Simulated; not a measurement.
All numbers below come from DFT PBE, scalar-relativistic, plane waves, PAW. All cells share a 420 eV cutoff and Γ-centred k meshes spaced at most about 0.3 Å⁻¹ (about 0.25 or finer for metals, 2π included). No spin polarisation.

All energies are static (0 K, no zero-point motion).

Two forms of Nb2PdSe5 were relaxed alike.

A.

```yaml
crystal:
  lattice:
    - [6.88622, 0.00000, 0.00000]
    - [-3.44311, 5.96364, 0.00000]
    - [0.00000, 0.00000, 7.06199]
  atoms:
    - { symbol: Nb, position: [0.33333, 0.66667, 0.75670] }
    - { symbol: Nb, position: [0.66667, 0.33333, 0.75670] }
    - { symbol: Pd, position: [0.00000, 0.00000, 0.78715] }
    - { symbol: Se, position: [0.33333, 0.66667, 0.43285] }
    - { symbol: Se, position: [0.66667, 0.33333, 0.43285] }
    - { symbol: Se, position: [0.33770, 0.00000, 0.90350] }
    - { symbol: Se, position: [0.00000, 0.33770, 0.90350] }
    - { symbol: Se, position: [0.66231, 0.66231, 0.90350] }
```

B.

```yaml
crystal:
  lattice:
    - [-2.64809, 3.13156, 6.37303]
    - [2.64809, -3.13156, 6.37303]
    - [2.64809, 3.13156, -6.37303]
  atoms:
    - { symbol: Nb, position: [0.00000, 0.00000, 0.00000] }
    - { symbol: Nb, position: [0.50000, 0.00000, 0.50000] }
    - { symbol: Pd, position: [0.50000, 0.50000, 0.00000] }
    - { symbol: Se, position: [0.58976, 0.84319, 0.74657] }
    - { symbol: Se, position: [0.90338, 0.15681, 0.74657] }
    - { symbol: Se, position: [0.41024, 0.15681, 0.25343] }
    - { symbol: Se, position: [0.09662, 0.84319, 0.25343] }
    - { symbol: Se, position: [0.00000, 0.50000, 0.50000] }
```

Question: Which would you expect to be lower, and how large is the difference?

Answer: A is lower, by 152 meV/atom. A has space group P31m (No. 157), 36.3 Å³/atom and a gap of 0.68 eV on its mesh; B has space group Immm (No. 71), 26.4 Å³/atom and no gap. Counting Se atoms around Nb and Pd (those within 1.25 times the shortest such distance or 1.15 times the sum of covalent radii, 1.27 where that leaves under three; a plus sign parts nearer from farther groups; the shortest distance is added where it exceeds 1.18 times the sum of covalent radii; a slash parts the counts of unlike sites), A has Nb 1+3, Pd 3 and B has Nb 4/6, Pd 2+8 from 3.1 Å. In A, Nb has 1 Se at 2.29 Å and 3 Se at 2.51 Å; Pd has 3 Se at 2.47 Å; Se on a site of symmetry 3 has 1 Nb at 2.29 Å; 1 more site not described. In B, Nb on its first site is surrounded by 6 Se at 2.55–2.65 Å and 2 Nb at 3.13 Å; around Pd lie 2 Nb at 2.65 Å, 2 Se at 3.13 Å and 8 Se at 3.66 Å; Se on a site of symmetry m is surrounded by 2 Nb at 2.53–2.55 Å; 2 more sites not described. Both come from invented guesses.

No dispersion correction is applied, so the spacing and binding between layers, chains or molecules are poorly described (P31m, Immm), and this can change margins and order among such cells. Kohn–Sham gaps at this level usually fall short of measured ones. Cells relaxed within their symmetry can be saddle points.
